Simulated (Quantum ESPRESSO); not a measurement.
# MgO(001), stepped through the number of layers, part 8 of 11

Wanted: a table for MgO(001) against the number of layers, and what can be fitted to it.

Quantum ESPRESSO 7.5; plane-wave DFT, PBE, GBRV ultrasoft pseudopotentials.

So far. Step 11 (Potential by pp.x, 3 layers): The slope in the vacuum is 0.100 eV/Å for an applied 0.10 V/Å, as it should be. Step 13 (Relaxation with pw.x, 4 layers): The relaxation lowers the energy by 3 meV an atom.

## 17. Relaxing the ions, 8 layers

System of this step: MgO(001), 8 layers. The cell holds 16 atoms: 8 Mg and 8 O. Its edges and angles: a = 3.007 Å, b = 3.007 Å, c = 30.859 Å, α = 90.0°, β = 90.0°, γ = 90.0°. It derives from MgO. Vacuum lies along c.

Contents of m5.relax.in:

```
&control
  prefix = 'm5.relax'
  outdir = './out'
  pseudo_dir = './pseudo'
  nstep = 90
  forc_conv_thr = 6e-05
  calculation = 'relax'
  etot_conv_thr = 1e-07
/
&system
  ibrav = 0
  nat = 16
  ntyp = 2
  ecutwfc = 40
  ecutrho = 200
  occupations = 'fixed'
/
&electrons
  conv_thr = 1e-10
  mixing_beta = 0.4
  electron_maxstep = 120
/
&ions
/
ATOMIC_SPECIES
  Mg  24.3050  mg_pbe_v1.4.uspp.F.UPF
  O   15.9990  o_pbe_v1.2.uspp.F.UPF
CELL_PARAMETERS angstrom
  3.00734847000000 0.00000000000000 0.00000000000000
  0.00000000000000 3.00734847000000 0.00000000000000
  0.00000000000000 0.00000000000000 30.85931899896949
ATOMIC_POSITIONS crystal
  Mg  0.000000000000 0.000000000000 0.258815917179
  O   0.500000000000 0.500000000000 0.258815917179
  Mg  0.500000000000 0.500000000000 0.327725655128
  O   0.000000000000 0.000000000000 0.327725655128
  Mg  0.000000000000 0.000000000000 0.396635393077
  O   0.500000000000 0.500000000000 0.396635393077
  Mg  0.500000000000 0.500000000000 0.465545131026
  O   0.000000000000 0.000000000000 0.465545131026
  Mg  0.000000000000 0.000000000000 0.534454868974
  O   0.500000000000 0.500000000000 0.534454868974
  Mg  0.500000000000 0.500000000000 0.603364606923
  O   0.000000000000 0.000000000000 0.603364606923
  Mg  0.000000000000 0.000000000000 0.672274344872
  O   0.500000000000 0.500000000000 0.672274344872
  Mg  0.500000000000 0.500000000000 0.741184082821
  O   0.000000000000 0.000000000000 0.741184082821
K_POINTS automatic
  6 6 1 0 0 0
```

On the command line:

```console
> OMP_NUM_THREADS=1 mpirun -n 8 pw.x -nk 2 -in m5.relax.in > m5.relax.out
```

What it wrote:

```text
[banner, memory and clock lines left out]
Program PWSCF v.7.5 starts
[...]
Message from routine setup:
[...]
number of electrons       =       128.00
     number of Kohn-Sham states=           64
     kinetic-energy cutoff     =      40.0000  Ry
     charge density cutoff     =     200.0000  Ry
[...]
number of k points=    10
[...]
Dense  grid:    89851 G-vectors     FFT dimensions: (  30,  30, 270)
[...]
negative rho (up, down):  6.123E-04 0.000E+00
     Starting wfcs are   72 randomized atomic wfcs
[...]
negative rho (up, down):  3.962E-04 0.000E+00
[...]
estimated scf accuracy    <       3.48994435 Ry
[...]
negative rho (up, down):  3.294E-04 0.000E+00
[...]
estimated scf accuracy    <       0.26265891 Ry
[...]
negative rho (up, down):  3.587E-04 0.000E+00
[...]
estimated scf accuracy    <       0.06536634 Ry
[...]
negative rho (up, down):  3.355E-04 0.000E+00
[...]
estimated scf accuracy    <       0.01465522 Ry
[...]
negative rho (up, down):  3.032E-04 0.000E+00
[...]
estimated scf accuracy    <       0.00078242 Ry
[...]
negative rho (up, down):  2.805E-04 0.000E+00
[...]
estimated scf accuracy    <       0.00046709 Ry
[...]
negative rho (up, down):  2.707E-04 0.000E+00
[...]
estimated scf accuracy    <       0.00001270 Ry
[...]
negative rho (up, down):  2.654E-04 0.000E+00
[...]
estimated scf accuracy    <       0.00000316 Ry
[...]
negative rho (up, down):  2.633E-04 0.000E+00
[...]
estimated scf accuracy    <       0.00000493 Ry
[...]
negative rho (up, down):  2.622E-04 0.000E+00
[...]
estimated scf accuracy    <       0.00000007 Ry
[...]
negative rho (up, down):  2.616E-04 0.000E+00
[...]
estimated scf accuracy    <       0.00000004 Ry
[...]
negative rho (up, down):  2.612E-04 0.000E+00
[...]
estimated scf accuracy    <          6.5E-09 Ry
[...]
negative rho (up, down):  2.610E-04 0.000E+00
[...]
estimated scf accuracy    <          5.8E-10 Ry
[...]
negative rho (up, down):  2.608E-04 0.000E+00
[...]
highest occupied level (ev):     1.9686
!    total energy              =   -1262.91257884 Ry
     estimated scf accuracy    <          6.5E-11 Ry
[...]
one-electron contribution =  -13369.12781694 Ry
     hartree contribution      =    6695.35095588 Ry
     xc contribution           =    -195.48514272 Ry
     ewald contribution        =    5606.34942493 Ry
     convergence has been achieved in  14 iterations
     negative rho (up, down):  2.608E-04 0.000E+00
[...]
Total force =     0.034016     Total SCF correction =     0.000020
[...]
negative rho (up, down):  2.756E-04 0.000E+00
[...]
negative rho (up, down):  2.676E-04 0.000E+00
[...]
estimated scf accuracy    <       0.00018244 Ry
[...]
negative rho (up, down):  2.648E-04 0.000E+00
[...]
estimated scf accuracy    <       0.00001222 Ry
[...]
negative rho (up, down):  2.634E-04 0.000E+00
[...]
estimated scf accuracy    <       0.00000136 Ry
[...]
negative rho (up, down):  2.628E-04 0.000E+00
[...]
estimated scf accuracy    <       0.00000026 Ry
[...]
negative rho (up, down):  2.625E-04 0.000E+00
[...]
estimated scf accuracy    <       0.00000002 Ry
[...]
negative rho (up, down):  2.623E-04 0.000E+00
[...]
estimated scf accuracy    <          4.2E-09 Ry
[...]
negative rho (up, down):  2.622E-04 0.000E+00
[...]
estimated scf accuracy    <          1.7E-10 Ry
[...]
negative rho (up, down):  2.620E-04 0.000E+00
[...]
highest occupied level (ev):     1.8843
!    total energy              =   -1262.91351672 Ry
     estimated scf accuracy    <          2.0E-11 Ry
[...]
one-electron contribution =  -13373.27441447 Ry
     hartree contribution      =    6697.08964683 Ry
     xc contribution           =    -195.48692224 Ry
     ewald contribution        =    5608.75817316 Ry
     convergence has been achieved in   8 iterations
     negative rho (up, down):  2.620E-04 0.000E+00
[...]
Total force =     0.021312     Total SCF correction =     0.000019
[...]
negative rho (up, down):  2.787E-04 0.000E+00
[...]
negative rho (up, down):  2.700E-04 0.000E+00
[...]
estimated scf accuracy    <       0.00019122 Ry
[...]
negative rho (up, down):  2.671E-04 0.000E+00
[...]
estimated scf accuracy    <       0.00001262 Ry
[...]
negative rho (up, down):  2.657E-04 0.000E+00
[...]
estimated scf accuracy    <       0.00000158 Ry
[...]
negative rho (up, down):  2.652E-04 0.000E+00
[...]
estimated scf accuracy    <       0.00000030 Ry
[...]
negative rho (up, down):  2.649E-04 0.000E+00
[...]
estimated scf accuracy    <       0.00000003 Ry
[...]
negative rho (up, down):  2.647E-04 0.000E+00
[...]
estimated scf accuracy    <          4.7E-09 Ry
[...]
negative rho (up, down):  2.646E-04 0.000E+00
[...]
estimated scf accuracy    <          2.0E-10 Ry
[...]
negative rho (up, down):  2.646E-04 0.000E+00
[...]
highest occupied level (ev):     1.8088
!    total energy              =   -1262.91406267 Ry
     estimated scf accuracy    <          1.9E-11 Ry
[...]
one-electron contribution =  -13377.19580302 Ry
     hartree contribution      =    6698.71876582 Ry
     xc contribution           =    -195.48845161 Ry
     ewald contribution        =    5611.05142613 Ry
     convergence has been achieved in   8 iterations
     negative rho (up, down):  2.646E-04 0.000E+00
[...]
Total force =     0.008108     Total SCF correction =     0.000022
[...]
negative rho (up, down):  2.719E-04 0.000E+00
[...]
negative rho (up, down):  2.686E-04 0.000E+00
[...]
estimated scf accuracy    <       0.00005900 Ry
[...]
negative rho (up, down):  2.675E-04 0.000E+00
[...]
estimated scf accuracy    <       0.00000328 Ry
[...]
negative rho (up, down):  2.669E-04 0.000E+00
[...]
estimated scf accuracy    <       0.00000043 Ry
[...]
negative rho (up, down):  2.667E-04 0.000E+00
[...]
estimated scf accuracy    <       0.00000008 Ry
[...]
negative rho (up, down):  2.666E-04 0.000E+00
[...]
estimated scf accuracy    <          8.2E-09 Ry
[...]
negative rho (up, down):  2.665E-04 0.000E+00
[...]
estimated scf accuracy    <          1.6E-09 Ry
[...]
negative rho (up, down):  2.665E-04 0.000E+00
[...]
estimated scf accuracy    <          9.0E-11 Ry
[...]
negative rho (up, down):  2.665E-04 0.000E+00
[...]
highest occupied level (ev):     1.7737
!    total energy              =   -1262.91415596 Ry
     estimated scf accuracy    <          7.7E-12 Ry
[...]
one-electron contribution =  -13378.83306018 Ry
     hartree contribution      =    6699.37399308 Ry
     xc contribution           =    -195.48902205 Ry
     ewald contribution        =    5612.03393319 Ry
     convergence has been achieved in   8 iterations
     negative rho (up, down):  2.665E-04 0.000E+00
[...]
Total force =     0.002118     Total SCF correction =     0.000012
[...]
negative rho (up, down):  2.667E-04 0.000E+00
[...]
negative rho (up, down):  2.666E-04 0.000E+00
[...]
estimated scf accuracy    <       0.00000072 Ry
[...]
negative rho (up, down):  2.666E-04 0.000E+00
[...]
estimated scf accuracy    <       0.00000006 Ry
[...]
negative rho (up, down):  2.666E-04 0.000E+00
[...]
estimated scf accuracy    <          4.9E-09 Ry
[...]
negative rho (up, down):  2.666E-04 0.000E+00
[...]
estimated scf accuracy    <          1.1E-09 Ry
[...]
negative rho (up, down):  2.666E-04 0.000E+00
[...]
estimated scf accuracy    <          1.2E-10 Ry
[...]
negative rho (up, down):  2.666E-04 0.000E+00
[...]
highest occupied level (ev):     1.7753
!    total energy              =   -1262.91415952 Ry
     estimated scf accuracy    <          1.3E-11 Ry
[...]
one-electron contribution =  -13378.43073424 Ry
     hartree contribution      =    6699.18166580 Ry
     xc contribution           =    -195.48890577 Ry
     ewald contribution        =    5611.82381468 Ry
     convergence has been achieved in   6 iterations
     negative rho (up, down):  2.666E-04 0.000E+00
[...]
Total force =     0.001195     Total SCF correction =     0.000021
[...]
negative rho (up, down):  2.667E-04 0.000E+00
[...]
negative rho (up, down):  2.667E-04 0.000E+00
[...]
estimated scf accuracy    <       0.00000073 Ry
[...]
negative rho (up, down):  2.667E-04 0.000E+00
[...]
estimated scf accuracy    <       0.00000007 Ry
[...]
negative rho (up, down):  2.666E-04 0.000E+00
[...]
estimated scf accuracy    <          7.3E-09 Ry
[...]
negative rho (up, down):  2.666E-04 0.000E+00
[...]
estimated scf accuracy    <          1.5E-09 Ry
[...]
negative rho (up, down):  2.666E-04 0.000E+00
[...]
estimated scf accuracy    <          1.7E-10 Ry
[...]
negative rho (up, down):  2.666E-04 0.000E+00
[...]
estimated scf accuracy    <          1.7E-11 Ry
[...]
negative rho (up, down):  2.666E-04 0.000E+00
[...]
highest occupied level (ev):     1.7785
!    total energy              =   -1262.91416119 Ry
     estimated scf accuracy    <          3.0E-12 Ry
[...]
one-electron contribution =  -13377.65936752 Ry
     hartree contribution      =    6698.81165413 Ry
     xc contribution           =    -195.48867759 Ry
     ewald contribution        =    5611.42222980 Ry
     convergence has been achieved in   7 iterations
     negative rho (up, down):  2.666E-04 0.000E+00
[...]
Total force =     0.000414     Total SCF correction =     0.000012
[...]
negative rho (up, down):  2.667E-04 0.000E+00
[...]
negative rho (up, down):  2.667E-04 0.000E+00
[...]
estimated scf accuracy    <       0.00000002 Ry
[...]
negative rho (up, down):  2.667E-04 0.000E+00
[...]
estimated scf accuracy    <          1.8E-09 Ry
[...]
negative rho (up, down):  2.667E-04 0.000E+00
[...]
estimated scf accuracy    <          4.7E-10 Ry
[...]
negative rho (up, down):  2.667E-04 0.000E+00
[...]
estimated scf accuracy    <          4.5E-11 Ry
[...]
negative rho (up, down):  2.667E-04 0.000E+00
[...]
estimated scf accuracy    <          5.1E-12 Ry
[...]
negative rho (up, down):  2.667E-04 0.000E+00
[...]
highest occupied level (ev):     1.7787
!    total energy              =   -1262.91416137 Ry
     estimated scf accuracy    <          7.6E-13 Ry
[...]
one-electron contribution =  -13377.30716893 Ry
     hartree contribution      =    6698.63658984 Ry
     xc contribution           =    -195.48856998 Ry
     ewald contribution        =    5611.24498770 Ry
     convergence has been achieved in   6 iterations
     negative rho (up, down):  2.667E-04 0.000E+00
[...]
Total force =     0.000379     Total SCF correction =     0.000005
[...]
highest occupied level (ev):     1.7777
!    total energy              =   -1262.91416347 Ry
     estimated scf accuracy    <          6.2E-13 Ry
[...]
one-electron contribution =  -13367.33663287 Ry
     hartree contribution      =    6693.64469382 Ry
     xc contribution           =    -195.48576137 Ry
     ewald contribution        =    5606.26353696 Ry
     convergence has been achieved in   8 iterations
     negative rho (up, down):  2.676E-04 0.000E+00
[...]
Total force =     0.000540     Total SCF correction =     0.000002
[...]
negative rho (up, down):  2.679E-04 0.000E+00
[...]
negative rho (up, down):  2.678E-04 0.000E+00
[...]
estimated scf accuracy    <       0.00000139 Ry
[...]
negative rho (up, down):  2.678E-04 0.000E+00
[...]
estimated scf accuracy    <       0.00000011 Ry
[...]
negative rho (up, down):  2.678E-04 0.000E+00
[...]
estimated scf accuracy    <       0.00000003 Ry
[...]
negative rho (up, down):  2.678E-04 0.000E+00
[...]
estimated scf accuracy    <          3.6E-09 Ry
[...]
negative rho (up, down):  2.678E-04 0.000E+00
[...]
estimated scf accuracy    <          5.4E-10 Ry
[...]
negative rho (up, down):  2.678E-04 0.000E+00
[...]
estimated scf accuracy    <          6.1E-11 Ry
[...]
negative rho (up, down):  2.678E-04 0.000E+00
[...]
highest occupied level (ev):     1.7777
!    total energy              =   -1262.91416383 Ry
     estimated scf accuracy    <          3.6E-12 Ry
[...]
one-electron contribution =  -13364.67095103 Ry
     hartree contribution      =    6692.31117648 Ry
     xc contribution           =    -195.48508487 Ry
     ewald contribution        =    5604.93069559 Ry
     convergence has been achieved in   7 iterations
     negative rho (up, down):  2.678E-04 0.000E+00
[...]
Total force =     0.000485     Total SCF correction =     0.000006
[...]
```

It took 5.7 min on 8 MPI ranks of Arm Neoverse V1, shared host; peak memory 1 GiB.

Relaxation path:

| step | energy less that of the first step (eV) | largest force (eV/Å) |
| --- | --- | --- |
| 1 | 0.0000 | 0.4455 |
| 2 | -0.0128 | 0.2775 |
| 3 | -0.0202 | 0.0994 |
| 4 | -0.0215 | 0.0264 |
| 5 | -0.0215 | 0.0143 |
| 6 | -0.0215 | 0.0043 |
| 7 | -0.0215 | 0.0043 |
| 8 | -0.0215 | 0.0041 |
| 9 | -0.0215 | 0.0038 |
| 10 | -0.0215 | 0.0042 |
| 11 | -0.0215 | 0.0061 |
| 12 | -0.0216 | 0.0078 |
| 13 | -0.0216 | 0.0084 |
| 14 | -0.0216 | 0.0070 |
| 15 | -0.0216 | 0.0051 |
| 16 | -0.0216 | 0.0056 |
| 17 | -0.0216 | 0.0049 |
| 18 | -0.0216 | 0.0042 |
| 19 | -0.0216 | 0.0021 |
| 20 | -0.0216 | 0.0008 |

The atoms that moved most (Å):

| atom | dx | dy | dz | length |
| --- | --- | --- | --- | --- |
| O16 | 0.000 | 0.000 | 0.031 | 0.031 |
| O2 | 0.000 | 0.000 | -0.031 | 0.031 |
| Mg1 | 0.000 | 0.000 | 0.018 | 0.018 |
| Mg15 | 0.000 | 0.000 | -0.018 | 0.018 |
| Mg13 | 0.000 | 0.000 | 0.009 | 0.009 |
| Mg3 | 0.000 | 0.000 | -0.009 | 0.009 |

The relaxation lowers the energy by 1 meV an atom.

Read from the output:

| Property | Result |
| --- | --- |
| free energy | -17182.8226 eV |
| valence top, on the run's zero | 1.778 eV |

## 18. Ground state, 8 layers

Contents of m5.f0.in:

```
&control
  prefix = 'm5.f0'
  outdir = './out'
  pseudo_dir = './pseudo'
  calculation = 'scf'
  tprnfor = .true.
  tefield = .true.
  dipfield = .true.
/
&system
  ibrav = 0
  nat = 16
  ntyp = 2
  ecutwfc = 40
  ecutrho = 200
  occupations = 'fixed'
  edir = 3
  emaxpos = 0.97
  eopreg = 0.04
  eamp = 0.0
  nbnd = 68
/
&electrons
  conv_thr = 1e-09
  mixing_beta = 0.4
  electron_maxstep = 120
  mixing_mode = 'plain'
/
ATOMIC_SPECIES
  Mg  24.3050  mg_pbe_v1.4.uspp.F.UPF
  O   15.9990  o_pbe_v1.2.uspp.F.UPF
CELL_PARAMETERS angstrom
  3.00734847000000 0.00000000000000 0.00000000000000
  0.00000000000000 3.00734847000000 0.00000000000000
  0.00000000000000 0.00000000000000 30.85931899896949
ATOMIC_POSITIONS crystal
  Mg  0.000000000000 0.000000000000 0.259406717000
  O   0.500000000000 0.500000000000 0.257815992100
  Mg  0.500000000000 0.500000000000 0.327446375200
  O   0.000000000000 0.000000000000 0.327716315900
  Mg  0.000000000000 0.000000000000 0.396583651000
  O   0.500000000000 0.500000000000 0.396533945200
  Mg  0.500000000000 0.500000000000 0.465508820700
  O   0.000000000000 0.000000000000 0.465529103900
  Mg  0.000000000000 0.000000000000 0.534491179300
  O   0.500000000000 0.500000000000 0.534470896100
  Mg  0.500000000000 0.500000000000 0.603416349000
  O   0.000000000000 0.000000000000 0.603466054800
  Mg  0.000000000000 0.000000000000 0.672553624800
  O   0.500000000000 0.500000000000 0.672283684100
  Mg  0.500000000000 0.500000000000 0.740593283000
  O   0.000000000000 0.000000000000 0.742184007900
K_POINTS automatic
  6 6 1 0 0 0
```

On the command line:

```console
> OMP_NUM_THREADS=1 mpirun -n 8 pw.x -nk 2 -in m5.f0.in > m5.f0.out
```

What it wrote:

```text
[banner, memory and clock lines left out]
Program PWSCF v.7.5 starts
[...]
number of electrons       =       128.00
     number of Kohn-Sham states=           68
     kinetic-energy cutoff     =      40.0000  Ry
     charge density cutoff     =     200.0000  Ry
[...]
number of k points=    20
[...]
Dense  grid:    89851 G-vectors     FFT dimensions: (  25,  25, 270)
[...]
negative rho (up, down):  6.251E-04 0.000E+00
[...]
Starting wfcs are   72 randomized atomic wfcs
[...]
negative rho (up, down):  4.096E-04 0.000E+00
[...]
estimated scf accuracy    <       3.45029732 Ry
[...]
negative rho (up, down):  3.179E-04 0.000E+00
[...]
estimated scf accuracy    <       0.27363482 Ry
[...]
negative rho (up, down):  3.485E-04 0.000E+00
[...]
estimated scf accuracy    <       0.06257030 Ry
[...]
negative rho (up, down):  3.215E-04 0.000E+00
[...]
estimated scf accuracy    <       0.00925172 Ry
[...]
negative rho (up, down):  3.044E-04 0.000E+00
[...]
estimated scf accuracy    <       0.00084018 Ry
[...]
negative rho (up, down):  2.856E-04 0.000E+00
[...]
estimated scf accuracy    <       0.00035503 Ry
[...]
negative rho (up, down):  2.776E-04 0.000E+00
[...]
estimated scf accuracy    <       0.00005868 Ry
[...]
negative rho (up, down):  2.733E-04 0.000E+00
[...]
estimated scf accuracy    <       0.00001503 Ry
[...]
negative rho (up, down):  2.712E-04 0.000E+00
[...]
estimated scf accuracy    <       0.00000396 Ry
[...]
negative rho (up, down):  2.701E-04 0.000E+00
[...]
estimated scf accuracy    <       0.00000004 Ry
[...]
negative rho (up, down):  2.695E-04 0.000E+00
[...]
Total length         55.9830 bohr
[...]
estimated scf accuracy    <          4.0E-09 Ry
[...]
negative rho (up, down):  2.687E-04 0.000E+00
[...]
Computed dipole along edir(3) :
        Dipole               -0.0000 Ry au,         -0.0000 Debye
        Dipole field         -0.0000 Ry au,
        Potential amp.        0.0000 Ry
        Total length         55.9830 bohr
[...]
highest occupied, lowest unoccupied level (ev):     1.7780    5.4180
!    total energy              =   -1262.91416522 Ry
     estimated scf accuracy    <          3.4E-10 Ry
[...]
one-electron contribution =  -13355.03564677 Ry
     hartree contribution      =    6687.49458856 Ry
     xc contribution           =    -195.48355392 Ry
     ewald contribution        =    5600.11044691 Ry
     electric field correction =       0.00000000 Ry
     convergence has been achieved in  12 iterations
     negative rho (up, down):  2.687E-04 0.000E+00
[...]
Total force =     0.000068     Total SCF correction =     0.000028
[...]
```

Wall time 56 s (8 MPI ranks); peak memory 1.1 GiB.

This step gave:

```
dipole along the normal              : 0 e·Å
conduction bottom, on the run's zero : 5.418 eV
gap by band count                    : 3.640 eV
```

(Continued in part 9 of 11.)

[Logs are printed without paths, hosts, clocks, repeated set-up lines and the standing remarks that a program may print on its own settings, such as how far it seeks lower states.]

[Hosts, paths, dates, database ids (printed as entryN), source tags and the programs' standing remarks are cut or masked in the printed files.]

[Maps of the electrostatic potential energy from the unnamed code leave out the sawtooth potential of an applied field or a dipole correction, so their vacuum need not be flat; planar profiles and work functions include it.]
